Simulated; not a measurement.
# CoN: pressure against volume

How stiff is CoN, and at what volume does the pressure vanish? The cell is scaled evenly, atoms carried along, and solved with LAPW, PAW and all-electron datasets made for the crystal.

Computed with an electronic-structure code (DFT PBE, scalar-relativistic, unless a step's input says otherwise).

1 further run of the same task is left out (set aside as unsound or not needed).

## 1. The system as given

The structure is cubic, space group F-43m (No. 216). Conventional cell: a = 4.248 Å, b = 4.248 Å, c = 4.248 Å, α = 90.00°, β = 90.00°, γ = 90.00°. Co (site symmetry -43m) has 4 N at 1.84 Å as nearest neighbours. N (site symmetry -43m) is surrounded by 4 Co at 1.84 Å.

Structure file:

```cif
data_structure
_symmetry_space_group_name_H-M 'P 1'
_symmetry_Int_Tables_number 1
_cell_length_a 3.0037
_cell_length_b 3.0037
_cell_length_c 3.0037
_cell_angle_alpha 60.000
_cell_angle_beta 60.000
_cell_angle_gamma 60.000
_cell_volume 19.16
loop_
_atom_site_label
_atom_site_type_symbol
_atom_site_fract_x
_atom_site_fract_y
_atom_site_fract_z
_atom_site_occupancy
Co1 Co 0.00000 0.00000 0.00000 1
N1 N 0.25000 0.25000 0.25000 1
```

The structure (zincblende type) was typed from a prototype and relaxed by PAW; whether it is the ground state wasn't tested.

Atoms are numbered in the order of the input: Co1, N2.

## 2. Volume × 0.9405, LAPW

input.yaml

```yaml
crystal:
  lattice:
    - [0.0, 2.08092169, 2.08092169]
    - [2.08092169, 0.0, 2.08092169]
    - [2.08092169, 2.08092169, 0.0]
  atoms:
    - { symbol: Co, position: [0.0, 0.0, 0.0], spin: 2.0 }
    - { symbol: "N", position: [0.25, 0.25, 0.25] }
magnetization:
  spin_polarized: true
kpoints:
  mp_grid: { grid: [16, 16, 16] }
scf:
  occupations: { method: fermi_dirac, width: 0.03 }
hamiltonian:
  xc: pbe
  pseudopotentials: { kind: all_electron, lapw: { basis_error: 0.0005 } }
output:
  forces: true
  stress: true
  eigenvalues: true
```

The log of the run (excerpt; [...] marks lines left out):

```text
LAPW: plane waves up to 11.807 Å⁻¹, error target 5.0e-4 eV per atom; small_component_spin mean_spin; N in spheres of 0.791 Å, 7 of its electrons in bands, Dirac shells []; Co in spheres of 1.011 Å, 17 of its electrons in bands, Dirac shells []
[...]
Pseudopotentials: kind: all_electron
Pseudopotential: Co, LAPW, valence charge 17, Koelling and Harmon's equation, gaussian nucleus
Pseudopotential: N, LAPW, valence charge 7, Koelling and Harmon's equation, gaussian nucleus
Functional definition: PBE
[...]
Crystal: 2 atoms, lattice volume = 18.022 Å³
Basis set: ecut = 531.0970349712505 eV, 531 PW (Γ), exchange–correlation at level 2
Bands: 17, of which v1, the nominal top of the filled ones, is band 12 counted from 1 (11 counted from 0)
Symmetry: 24 space group operations
Space group: F-43m (ITA 216), of the structure as read, at distance tolerance 2.6e-5 Å
Magnetic group: BNS 216.74 (UNI 1576), of the structure as read, at distance tolerance 2.6e-5 Å
k-points: 145 of 4096 (time reversal used)
[...]
Starting moments: Σ|m| = 2 μB on 1 of 2 sites
[...]
SCF iter   1: F=—  HF=-39408.099735 eV  |F-HF|=—  |Δ(HF+E_count)|=         —  Δρ=9.27e-2 (↑9.27e-2 ↓7.72e-2)  dr2=2.09e0  dr2_m=7.54e-1  M=0.620 μB ∫|m|=0.628 μB  β_m=0.30  ethr=8.71e-3  ⟨swp⟩=2.0  Hψ=33731  notcnv=0
[...]
the basis was enlarged: its passes take 778.6 KiB over the memory plan, 2 of 2 planned eigensolver slots
[...]
SCF iter  12: F=-39407.438255 eV  HF=-39407.438255 eV  |F-HF|=1.46e-11  |Δ(HF+E_count)|=  1.46e-11  Δρ=1.90e-7 (↑1.81e-7 ↓1.90e-7)  dr2=2.41e-11  dr2_m=4.63e-14  M=-0.000 μB ∫|m|=0.000 μB  ethr=3.94e-12 (applied; sched 1.00e-12)  ⟨swp⟩=2.0  Hψ=13666  notcnv=0
[...]
WARN: the starting moments were not kept: the SCF closed with an absolute magnetisation of 3.5e-7 μB, where they sum to 2 μB in size (1 site). That is at most 0.1 of that sum. Measured as dr2_m measures the in/out step, that magnetisation stands 3.5e-14 eV from none, at or under the [...]
SCF converged after 12 iterations
Magnetization: -0.0000 μB (12.0000 up, 12.0000 down)
Absolute magnetization: 0.0000 μB (∫|ρ↑−ρ↓|)
Spin contamination: 0.0000 ħ² per cell (⟨S²⟩ above its minimum at these occupations)
Per-site moments (μB) at R_I (Å): [(-2.4825135369610507e-7, 1.0111985597533137), (-5.131448510553582e-8, 0.7909324602188874)]
Free energy (F): -39407.438255 eV
[...]
E sigma→0 (E₀):  -39407.436244 eV
Entropy (-TS):   -0.004021 eV (-2.011 meV/atom)
Fermi energy:    15.705667 eV
[...]
--- Forces (eV/Å), atoms counted from 1 ---
  atom   1  Co     0.00000000    -0.00000000    -0.00000000
  atom   2  N     -0.00000000     0.00000000     0.00000000
[...]
--- Stress (GPa, compression-positive) ---
       17.417183      -0.000000       0.000000
       -0.000000      17.417183      -0.000000
        0.000000      -0.000000      17.417183
  P = ⅓ Tr σ = 17.4172 GPa (174.172 kbar)
--- Band table (eV; the first three rows and the last of 290) ---
  k-point 0 ↑: bands = ["-362.2427", "-80.2071", "-43.4881", "-43.4881", "-43.4881", "-2.0640", "9.3942", "9.3942", "9.3942", "13.6097", "13.6097", "19.0677", "19.0677", "19.0677", "19.6987", "31.6804", "31.6804"]
[...]
```

It took 2.1 min on 1 thread, shared host.

Read from it: pressure 17.42 GPa; no gap; the start moments died away.

## 3. Volume × 0.9405, PAW

Edit input.yaml of step 2 so:

```diff
@@ -16,3 +16,3 @@
   xc: pbe
-  pseudopotentials: { kind: all_electron, lapw: { basis_error: 0.0005 } }
+  pseudopotentials: { kind: paw }
 output:
@@ -21 +21,2 @@
   eigenvalues: true
+  efg: { contact_densities: true }
```

The log of the run (excerpt; [...] marks lines left out):

```text
[...]
Pseudopotentials: kind: paw
Pseudopotential: Co, paw, valence charge 17, recommended cutoff 420 eV (normal)
Pseudopotential: N, paw, valence charge 5, recommended cutoff 420 eV (normal)
[... 1 set-up line as earlier in the session ...]
[...]
Crystal: 2 atoms, lattice volume = 18.022 Å³
Basis set: ecut = 420 eV, 339 PW (Γ), exchange–correlation on 40×40×40 points (8 copies of the dense FFT grid, shifted against one another)
Bands: 16, of which v1, the nominal top of the filled ones, is band 11 counted from 1 (10 counted from 0)
[... 2 set-up lines as earlier in the session ...]
Magnetic group: BNS 216.74 (UNI 1576), of the structure as read, at distance tolerance 2.6e-5 Å
k-points: 145 of 4096 (time reversal used)
[...]
Starting moments: Σ|m| = 2 μB on 1 of 2 sites
[...]
WARN: the starting moments were not kept: the SCF closed with an absolute magnetisation of 2.8e-6 μB, where they sum to 2 μB in size (1 site). That is at most 0.1 of that sum. Measured as dr2_m measures the in/out step, that magnetisation stands 1.0e-11 eV from none, at or under the [...]
--- Forces (eV/Å), atoms counted from 1 ---
  atom   1  Co    -0.00000000     0.00000000     0.00000000
  atom   2  N      0.00000000     0.00000000     0.00000000
[...]
--- Stress (GPa, compression-positive) ---
       17.533602       0.000000       0.000000
        0.000000      17.533602      -0.000000
        0.000000      -0.000000      17.533602
  P = ⅓ Tr σ = 17.5336 GPa (175.336 kbar)
--- PAW observables at the nuclei: V_zz in 10²¹ V/m², potentials from the cell's mean, atoms counted from 1 ---
  atom   1  Co V_zz =    -0.000000   η = 0.0000   by run symmetry: forbidden
            electrostatic potential = -3388.871666 V   contact ρ = 114698.227828 e/Å³   contact ρ_s (e/Å³): all electrons -0.000001, valence +0.000004
  atom   2  N  V_zz =    +0.000000   η = 0.0000   by run symmetry: forbidden
            electrostatic potential = -519.748449 V   contact ρ = 1416.632754 e/Å³   contact ρ_s (e/Å³): all electrons -0.000002, valence -0.000003
--- Band table (eV; the first three rows and the last of 290) ---
  k-point 0 ↑: bands = ["-80.5037", "-43.7795", "-43.7795", "-43.7795", "-2.3673", "9.0979", "9.0979", "9.0979", "13.3175", "13.3175", "18.7783", "18.7783", "18.7783", "19.3984", "31.3332", "31.3332"]
[...]
```

It took 15 s on 1 thread, shared host.

Result: pressure 17.53 GPa; no gap; the start moments died away.

## 4. Volume × 0.9405, crystal datasets

Edit input.yaml of step 3 so:

```diff
@@ -16,3 +16,3 @@
   xc: pbe
-  pseudopotentials: { kind: paw }
+  pseudopotentials: { kind: all_electron, datasets: crystal }
 output:
```

The log of the run (excerpt; [...] marks lines left out):

```text
[...]
[... 1 set-up line as earlier in the session ...]
Pseudopotential: Co, paw, valence charge 17, recommended cutoff 540 eV (normal), Koelling and Harmon's equation, gaussian nucleus
Pseudopotential: N, paw, valence charge 5, recommended cutoff 540 eV (normal), Koelling and Harmon's equation, gaussian nucleus
[... 1 set-up line as earlier in the session ...]
[...]
a search for the magnetic state begins, with frozen cores and fixed partial waves. It gives no result and prints no iterations
the search for the magnetic state of this step took 11 SCF iterations with frozen cores. It stayed in its first state, in which the spheres begin
Crystal: 2 atoms, lattice volume = 18.022 Å³
Basis set: ecut = 540 eV, 531 PW (Γ), exchange–correlation on 48×48×48 points (8 copies of the dense FFT grid, shifted against one another)
Bands: 16, of which v1, the nominal top of the filled ones, is band 11 counted from 1 (10 counted from 0)
[... 2 set-up lines as earlier in the session ...]
[...]
WARN: the starting moments were not kept: the SCF closed with an absolute magnetisation of 1.0e-7 μB, where they sum to 2 μB in size (1 site). That is at most 0.1 of that sum. Measured as dr2_m measures the in/out step, that magnetisation stands 1.7e-14 eV from none, at or under the [...]
--- Forces (eV/Å), atoms counted from 1 ---
  atom   1  Co    -0.00000000     0.00000000    -0.00000000
  atom   2  N     -0.00000000     0.00000000     0.00000000
[...]
--- Stress (GPa, compression-positive) ---
       17.416646       0.000000       0.000000
        0.000000      17.416646      -0.000000
        0.000000      -0.000000      17.416646
  P = ⅓ Tr σ = 17.4166 GPa (174.166 kbar)
--- PAW observables at the nuclei: V_zz in 10²¹ V/m², potentials from the cell's mean, atoms counted from 1 ---
  atom   1  Co V_zz =    -0.000000   η = 0.0000   by run symmetry: forbidden
            electrostatic potential = -3388.745914 V   contact ρ = 114762.207245 e/Å³   contact ρ_s (e/Å³): all electrons -0.000000, valence +0.000000
  atom   2  N  V_zz =    -0.000000   η = 0.0000   by run symmetry: forbidden
            electrostatic potential = -519.763744 V   contact ρ = 1416.896359 e/Å³   contact ρ_s (e/Å³): all electrons +0.000000, valence +0.000000
--- Band table (eV; the first three rows and the last of 290) ---
  k-point 0 ↑: bands = ["-80.2070", "-43.4881", "-43.4881", "-43.4881", "-2.0640", "9.3942", "9.3942", "9.3942", "13.6097", "13.6097", "19.0677", "19.0677", "19.0677", "19.6987"]
[...]
```

It took 61 s on 1 thread, shared host.

Result: pressure 17.42 GPa; no gap; the start moments died away.

## 5. Volume × 0.97, LAPW

input.yaml

```yaml
crystal:
  lattice:
    - [0.0, 2.102455029, 2.102455029]
    - [2.102455029, 0.0, 2.102455029]
    - [2.102455029, 2.102455029, 0.0]
  atoms:
    - { symbol: Co, position: [0.0, 0.0, 0.0], spin: 2.0 }
    - { symbol: "N", position: [0.25, 0.25, 0.25] }
magnetization:
  spin_polarized: true
kpoints:
  mp_grid: { grid: [16, 16, 16] }
scf:
  occupations: { method: fermi_dirac, width: 0.03 }
hamiltonian:
  xc: pbe
  pseudopotentials: { kind: all_electron, lapw: { basis_error: 0.0005 } }
output:
  forces: true
  stress: true
  eigenvalues: true
```

The log of the run (excerpt; [...] marks lines left out):

```text
LAPW: plane waves up to 11.683 Å⁻¹, error target 5.0e-4 eV per atom; small_component_spin mean_spin; N in spheres of 0.800 Å, 7 of its electrons in bands, Dirac shells []; Co in spheres of 1.021 Å, 17 of its electrons in bands, Dirac shells []
[...]
[... 4 set-up lines as earlier in the session ...]
[...]
Crystal: 2 atoms, lattice volume = 18.587 Å³
Basis set: ecut = 520.0616417134669 eV, 531 PW (Γ), exchange–correlation at level 2
Bands: 17, of which v1, the nominal top of the filled ones, is band 12 counted from 1 (11 counted from 0)
[... 2 set-up lines as earlier in the session ...]
Magnetic group: BNS 216.74 (UNI 1576), of the structure as read, at distance tolerance 2.6e-5 Å
k-points: 145 of 4096 (time reversal used)
[...]
WARN: the starting moments were not kept: the SCF closed with an absolute magnetisation of 1.6e-6 μB, where they sum to 2 μB in size (1 site). That is at most 0.1 of that sum. Measured as dr2_m measures the in/out step, that magnetisation stands 1.0e-12 eV from none, at or under the [...]
SCF converged after 12 iterations
Magnetization: 0.0000 μB (12.0000 up, 12.0000 down)
Absolute magnetization: 0.0000 μB (∫|ρ↑−ρ↓|)
Spin contamination: 0.0000 ħ² per cell (⟨S²⟩ above its minimum at these occupations)
Per-site moments (μB) at R_I (Å): [(1.4235033312104406e-6, 1.0208803972307656), (-1.4730140840413242e-7, 0.7998990410658547)]
Free energy (F): -39407.482708 eV
[...]
E sigma→0 (E₀):  -39407.480543 eV
Entropy (-TS):   -0.004329 eV (-2.165 meV/atom)
Fermi energy:    15.045661 eV
[...]
--- Forces (eV/Å), atoms counted from 1 ---
  atom   1  Co     0.00000000    -0.00000000    -0.00000000
  atom   2  N     -0.00000000     0.00000000     0.00000000
[...]
--- Stress (GPa, compression-positive) ---
        8.036508       0.000000       0.000000
        0.000000       8.036508      -0.000000
        0.000000      -0.000000       8.036508
  P = ⅓ Tr σ = 8.0365 GPa (80.365 kbar)
--- Band table (eV; the first three rows and the last of 290) ---
  k-point 0 ↑: bands = ["-362.8746", "-80.7832", "-44.0631", "-44.0631", "-44.0631", "-2.4420", "8.9685", "8.9685", "8.9685", "13.0453", "13.0453", "18.2944", "18.2944", "18.2944", "18.9067", "30.7838", "30.7838"]
[...]
```

It took 2 min on 1 thread, shared host.

Result: pressure 8.04 GPa; no gap; the start moments died away.

## 6. Volume × 0.97, PAW

Edit input.yaml of step 5 so:

```diff
@@ -16,3 +16,3 @@
   xc: pbe
-  pseudopotentials: { kind: all_electron, lapw: { basis_error: 0.0005 } }
+  pseudopotentials: { kind: paw }
 output:
@@ -21 +21,2 @@
   eigenvalues: true
+  efg: { contact_densities: true }
```

The log of the run (excerpt; [...] marks lines left out):

```text
[...]
[... 4 set-up lines as earlier in the session ...]
[...]
Crystal: 2 atoms, lattice volume = 18.587 Å³
Basis set: ecut = 420 eV, 339 PW (Γ), exchange–correlation on 40×40×40 points (8 copies of the dense FFT grid, shifted against one another)
Bands: 16, of which v1, the nominal top of the filled ones, is band 11 counted from 1 (10 counted from 0)
[... 2 set-up lines as earlier in the session ...]
Magnetic group: BNS 216.74 (UNI 1576), of the structure as read, at distance tolerance 2.6e-5 Å
k-points: 145 of 4096 (time reversal used)
[...]
Starting moments: Σ|m| = 2 μB on 1 of 2 sites
[...]
WARN: the starting moments were not kept: the SCF closed with an absolute magnetisation of 1.6e-6 μB, where they sum to 2 μB in size (1 site). That is at most 0.1 of that sum. Measured as dr2_m measures the in/out step, that magnetisation stands 2.5e-12 eV from none, at or under the [...]
--- Forces (eV/Å), atoms counted from 1 ---
  atom   1  Co    -0.00000000     0.00000000     0.00000000
  atom   2  N      0.00000000     0.00000000     0.00000000
[...]
--- Stress (GPa, compression-positive) ---
        8.131847       0.000000       0.000000
       -0.000000       8.131847      -0.000000
        0.000000      -0.000000       8.131847
  P = ⅓ Tr σ = 8.1318 GPa (81.318 kbar)
--- PAW observables at the nuclei: V_zz in 10²¹ V/m², potentials from the cell's mean, atoms counted from 1 ---
  atom   1  Co V_zz =    -0.000000   η = 0.0000   by run symmetry: forbidden
            electrostatic potential = -3388.237829 V   contact ρ = 114696.897412 e/Å³   contact ρ_s (e/Å³): all electrons +0.000003, valence +0.000005
  atom   2  N  V_zz =    +0.000000   η = 0.0000   by run symmetry: forbidden
            electrostatic potential = -519.103620 V   contact ρ = 1416.723099 e/Å³   contact ρ_s (e/Å³): all electrons -0.000002, valence -0.000002
--- Band table (eV; the first three rows and the last of 290) ---
  k-point 0 ↑: bands = ["-81.0709", "-44.3452", "-44.3452", "-44.3452", "-2.7359", "8.6821", "8.6821", "8.6821", "12.7627", "12.7627", "18.0144", "18.0144", "18.0144", "18.6159", "30.4494", "30.4494"]
[...]
```

Wall time 15 s (1 thread, shared host).

Result: pressure 8.13 GPa; no gap; the start moments died away.

## 7. Volume × 1.03, LAPW

input.yaml

```yaml
crystal:
  lattice:
    - [0.0, 2.1449403145, 2.1449403145]
    - [2.1449403145, 0.0, 2.1449403145]
    - [2.1449403145, 2.1449403145, 0.0]
  atoms:
    - { symbol: Co, position: [0.0, 0.0, 0.0], spin: 2.0 }
    - { symbol: "N", position: [0.25, 0.25, 0.25] }
magnetization:
  spin_polarized: true
kpoints:
  mp_grid: { grid: [16, 16, 16] }
scf:
  occupations: { method: fermi_dirac, width: 0.03 }
hamiltonian:
  xc: pbe
  pseudopotentials: { kind: all_electron, lapw: { basis_error: 0.0005 } }
output:
  forces: true
  stress: true
  eigenvalues: true
```

The log of the run (excerpt; [...] marks lines left out):

```text
LAPW: plane waves up to 11.447 Å⁻¹, error target 5.0e-4 eV per atom; small_component_spin mean_spin; N in spheres of 0.818 Å, 7 of its electrons in bands, Dirac shells []; Co in spheres of 1.040 Å, 17 of its electrons in bands, Dirac shells []
[...]
[... 4 set-up lines as earlier in the session ...]
[...]
Crystal: 2 atoms, lattice volume = 19.737 Å³
Basis set: ecut = 499.2022985512888 eV, 531 PW (Γ), exchange–correlation at level 2
Bands: 17, of which v1, the nominal top of the filled ones, is band 12 counted from 1 (11 counted from 0)
[... 1 set-up line as earlier in the session ...]
Space group: F-43m (ITA 216), of the structure as read, at distance tolerance 2.7e-5 Å
Magnetic group: BNS 216.74 (UNI 1576), of the structure as read, at distance tolerance 2.7e-5 Å
k-points: 145 of 4096 (time reversal used)
[...]
WARN: the starting moments were not kept: the SCF closed with an absolute magnetisation of 2.1e-6 μB, where they sum to 2 μB in size (1 site). That is at most 0.1 of that sum. Measured as dr2_m measures the in/out step, that magnetisation stands 1.7e-12 eV from none, at or under the [...]
SCF converged after 13 iterations
Magnetization: 0.0000 μB (12.0000 up, 12.0000 down)
Absolute magnetization: 0.0000 μB (∫|ρ↑−ρ↓|)
Spin contamination: 0.0000 ħ² per cell (⟨S²⟩ above its minimum at these occupations)
Per-site moments (μB) at R_I (Å): [(1.9058598326182619e-6, 1.0399564455776602), (5.726229934666094e-8, 0.8176163287007312)]
Free energy (F): -39407.483673 eV
[...]
E sigma→0 (E₀):  -39407.481238 eV
Entropy (-TS):   -0.004869 eV (-2.435 meV/atom)
Fermi energy:    13.819026 eV
[...]
--- Forces (eV/Å), atoms counted from 1 ---
  atom   1  Co     0.00000000    -0.00000000     0.00000000
  atom   2  N     -0.00000000     0.00000000     0.00000000
[...]
--- Stress (GPa, compression-positive) ---
       -6.948759       0.000000       0.000000
        0.000000      -6.948759      -0.000000
        0.000000      -0.000000      -6.948759
  P = ⅓ Tr σ = -6.9488 GPa (-69.488 kbar)
--- Band table (eV; the first three rows and the last of 290) ---
  k-point 0 ↑: bands = ["-364.0512", "-81.8573", "-45.1351", "-45.1351", "-45.1351", "-3.1420", "8.1749", "8.1749", "8.1749", "11.9921", "11.9921", "16.8565", "16.8565", "16.8565", "17.4273", "29.1042", "29.1042"]
[...]
```

Wall time 2.2 min (1 thread, shared host).

In short: pressure -6.95 GPa; no gap; the start moments died away.

## 8. Volume × 1.03, PAW

Edit input.yaml of step 7 so:

```diff
@@ -16,3 +16,3 @@
   xc: pbe
-  pseudopotentials: { kind: all_electron, lapw: { basis_error: 0.0005 } }
+  pseudopotentials: { kind: paw }
 output:
@@ -21 +21,2 @@
   eigenvalues: true
+  efg: { contact_densities: true }
```

The log of the run (excerpt; [...] marks lines left out):

```text
[...]
[... 4 set-up lines as earlier in the session ...]
[...]
Crystal: 2 atoms, lattice volume = 19.737 Å³
Basis set: ecut = 420 eV, 387 PW (Γ), exchange–correlation on 48×48×48 points (8 copies of the dense FFT grid, shifted against one another)
Bands: 16, of which v1, the nominal top of the filled ones, is band 11 counted from 1 (10 counted from 0)
[... 2 set-up lines as earlier in the session ...]
Magnetic group: BNS 216.74 (UNI 1576), of the structure as read, at distance tolerance 2.7e-5 Å
k-points: 145 of 4096 (time reversal used)
[...]
Starting moments: Σ|m| = 2 μB on 1 of 2 sites
[...]
WARN: the starting moments were not kept: the SCF closed with an absolute magnetisation of 7.2e-7 μB, where they sum to 2 μB in size (1 site). That is at most 0.1 of that sum. Measured as dr2_m measures the in/out step, that magnetisation stands 4.0e-13 eV from none, at or under the [...]
--- Forces (eV/Å), atoms counted from 1 ---
  atom   1  Co    -0.00000000     0.00000000    -0.00000000
  atom   2  N      0.00000000     0.00000000    -0.00000000
[...]
--- Stress (GPa, compression-positive) ---
       -6.906346       0.000000       0.000000
       -0.000000      -6.906346      -0.000000
        0.000000      -0.000000      -6.906346
  P = ⅓ Tr σ = -6.9063 GPa (-69.063 kbar)
--- PAW observables at the nuclei: V_zz in 10²¹ V/m², potentials from the cell's mean, atoms counted from 1 ---
  atom   1  Co V_zz =    -0.000000   η = 0.0000   by run symmetry: forbidden
            electrostatic potential = -3387.060176 V   contact ρ = 114694.423932 e/Å³   contact ρ_s (e/Å³): all electrons -0.000003, valence -0.000003
  atom   2  N  V_zz =    +0.000000   η = 0.0000   by run symmetry: forbidden
            electrostatic potential = -517.911151 V   contact ρ = 1416.931342 e/Å³   contact ρ_s (e/Å³): all electrons +0.000003, valence +0.000004
--- Band table (eV; the first three rows and the last of 290) ---
  k-point 0 ↑: bands = ["-82.1288", "-45.4005", "-45.4005", "-45.4005", "-3.4188", "7.9056", "7.9056", "7.9056", "11.7265", "11.7265", "16.5924", "16.5924", "16.5924", "17.1536", "28.7914", "28.7914"]
[...]
```

Wall time 16 s (1 thread, shared host).

Read from it: pressure -6.91 GPa; no gap; the start moments died away.

(Continued in part 2 of 2.)
